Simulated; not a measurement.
# CdBrI (Janus 1T monolayer): the band gap by level of theory

All numbers come from an electronic-structure code. Simulation only: non-magnetic, and no claim that this is the phase found in nature.

CdBrI as a Janus 1T monolayer, relaxed with r2SCAN. The sheet's in-plane cell has a = 4.164 Å, b = 4.164 Å (γ = 120.0°), and its outermost atoms lie 3.26 Å apart along the normal. Cd has 3 Br at 2.83 Å and 3 I at 2.98 Å; Br has 3 Cd at 2.83 Å; I has 3 Cd at 2.98 Å.

```cif
data_structure
_symmetry_space_group_name_H-M 'P 1'
_symmetry_Int_Tables_number 1
_cell_length_a 4.1643
_cell_length_b 4.1643
_cell_length_c 30.3053
_cell_angle_alpha 90.000
_cell_angle_beta 90.000
_cell_angle_gamma 120.000
_cell_volume 455.13
loop_
_atom_site_label
_atom_site_type_symbol
_atom_site_fract_x
_atom_site_fract_y
_atom_site_fract_z
_atom_site_occupancy
Cd1 Cd 0.00000 0.00000 0.29981 1
Br1 Br 0.33333 0.66667 0.34935 1
I1 I 0.66667 0.33333 0.24177 1
```
Periodic in the plane only; c spans the vacuum.

Relaxed lattice by functional, symmetry kept:
```
functional  k mesh  a (Å)  thickness (Å)
       PBE   6×6×1  4.209           3.27
    r2SCAN   6×6×1  4.164           3.26
    PBEsol   6×6×1  4.106           3.24
       LDA   6×6×1  4.042           3.22
     HSE06   6×6×1  4.173           3.24
```

Band edges at fixed r2SCAN geometry:
```
  level       k mesh  gap (eV)      kind  edges  least direct gap (eV)
    LDA      12×12×1      2.37    direct      Γ                   2.37
    PBE      12×12×1      2.60    direct      Γ                   2.60
PBE+SOC      12×12×1      2.27    direct      Γ                   2.27
 r2SCAN      12×12×1      3.14  indirect  Γ → M                   3.17
r2SCANh        6×6×1      3.76    direct      Γ                   3.76
  HSE06        6×6×1      3.62    direct      Γ                   3.62
   PBE0        6×6×1      4.30    direct      Γ                   4.30
LC-ωPBE  6×6×1 alone      8.44    direct      Γ                   8.44
```
PBE: smearing of 0.02 eV; the others have fixed occupations.
Wave cutoffs: 420 eV, 500 eV (r2SCAN, r2SCANh).
A mesh marked alone had no extra points solved.

The HSE06 gap is direct at Γ: 3.62 eV. Spin-orbit coupling changes the PBE gap by -0.33 eV, to 2.27 eV.

r2SCAN covers 54 % of the step from PBE to HSE06, while HSE06 needs about 10 times r2SCAN's rough cost (on a coarser mesh). For gaps to 0.1 eV, spin-orbit coupling (up to 0.33 eV here) has to be included. Direct and least gap lie within 0.04 eV at some levels, so the kind of gap isn't settled.

Only the levels marked +SOC include spin-orbit coupling.

The meshes of the hybrids are coarse, so their gaps aren't converged to the digits shown.

For some runs the program warns that the potential is rough where the density is thin, which bears on empty states near the vacuum.

Timing: 13 timed runs behind this (inputs of 3 atoms) needed 8.1 s to 8.9 min of wall time each (median 34 s), on 4 threads of Arm Neoverse V2. For example: LDA single point, 8.1 s; LDA relaxation, 13 s; PBEsol relaxation, 14 s; HSE06 single point, 3 min; LC-wPBE single point, 3.4 min; HSE06 relaxation, 8.9 min. Launch command: `dft run input.yaml --threads 4 --pin off --max-ram 5529MiB --backend cpu --events-out ev --progress --plain --runs-dir out`. Each time covers all that its run computed. The hosts were shared, and the program was a development build.
